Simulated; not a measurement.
CuO: the effect of target pressure

The system is CuO.

```
Cu O
1.0
     3.42205    0.00000    0.00000
     0.00000    3.42205    0.00000
     0.00000    0.00000    4.26046
Cu O
2 2
Direct
  0.00000 0.50000 0.00000
  0.50000 0.00000 0.50000
  0.00000 0.00000 0.25000
  0.00000 0.00000 0.75000
```

Measurements of this composition are mostly on another form, of space group No. 15.

Alike in all runs:

- Program: an electronic-structure code
- Task: relaxation of cell and atoms
- Functional: PBE
- Potentials or basis: built-in PAW
- Cutoff: 420 eV (not typed: the program's choice for these potentials)
- k mesh: 8 × 8 × 6
- Occupations: fermi-dirac, width 0.05 eV
- Spin: no spin polarisation

Each run relaxes the cell or the atoms first.

| target pressure | relaxed volume (Å³/atom) |
| --- | --- |
| 0 GPa | 11.19 |
| 2 GPa | 11.03 |
| 5 GPa | 10.81 |
| 10 GPa | 10.49 |
| 20 GPa | ? |
| 30 GPa | 9.52 |

**Question.** What does the run with target pressure 20 GPa give?

**Answer.** Relaxed volume 9.96 Å³/atom.

Worked out: In Murnaghan's law V^(-B') rises as a straight line in P. The other rows fit best with B' = 3.5, V0 = 11.19 Å³/atom and B0 = 138 GPa, which gives 9.95 Å³/atom at 20 GPa, against the run's 9.96.

Caveats: the plane-wave basis is chosen anew once the cell has moved, so the energies of steps on either side of that aren't comparable; the run has no spin polarisation; the volume moved by over 15 % (some runs).

Time and hardware: 6 timed runs behind this (PBE cell relaxation; inputs of 4 atoms) needed 25 to 30 s of wall time each (median 27 s), on 2 threads of Arm Neoverse V2. Launch command: `dft run input.yaml --threads 2 --pin off --max-ram 5632MiB --backend cpu --events-out ev --progress --plain --runs-dir out`. The hosts were shared, and the program was a development build.
